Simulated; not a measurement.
# Relaxing Ru

The calculation used DFT r2SCAN, scalar-relativistic, plane waves, PAW. Cutoff 500 eV, Γ-centred k mesh, Gaussian smearing, no spin polarisation in the final step.

The start puts Ru on the alpha-mercury structure type (R-3m, No. 166), at a guessed volume.

```
CELL_PARAMETERS angstrom
1.42843 0.82471 1.84458
-1.42843 0.82471 1.84458
0.00000 -1.64941 1.84458
ATOMIC_POSITIONS crystal
Ru 0.00000 0.00000 0.00000
```

Cell and atoms relax at zero pressure; the relaxation can't lower the symmetry of the start. After a coarse first stage the cell is made exact in the group found at 0.06 Å.

Energies count from the standard state of Ru at the same level.

Which crystal results?

It ends in Fm-3m (No. 225). The result has the fcc structure. Conventional cell: a = 3.785 Å. Ru is coordinated by 12 Ru at 2.68 Å.

```cif
data_structure
_symmetry_space_group_name_H-M 'Fm-3m'
_symmetry_Int_Tables_number 225
_cell_length_a 3.7849
_cell_length_b 3.7849
_cell_length_c 3.7849
_cell_angle_alpha 90.000
_cell_angle_beta 90.000
_cell_angle_gamma 90.000
_cell_volume 54.22
loop_
_atom_site_label
_atom_site_type_symbol
_atom_site_symmetry_multiplicity
_atom_site_Wyckoff_symbol
_atom_site_fract_x
_atom_site_fract_y
_atom_site_fract_z
_atom_site_occupancy
Ru1 Ru 4 a 0.00000 0.00000 0.00000 1
```

What are its volume, energy, density and gap?

The volume per atom is 13.55 Å³, the density is 12.38 g/cm³ and the energy over the standard structure is 0.13 eV/atom. The gap on the 24×24×24 mesh is 0 eV (a metal).

The final run used a 24×24×24 mesh on its 1-atom cell and 0.10 eV smearing. For metals, differences of a few meV/atom aren't resolved. Symmetry constrained the relaxation, so the result can be a saddle point.

This fcc form isn't the element's structure at ambient conditions.

Cost: 4 timed runs behind this took 1.3 to 16 s of wall time each, on 1 to 4 threads (processor not recorded). Among them: r2SCAN single point, 1.3 s on one thread; r2SCAN cell relaxation (2 runs), 9.5 to 16 s each on one thread. Each time covers all that its run computed. The program was a development build.
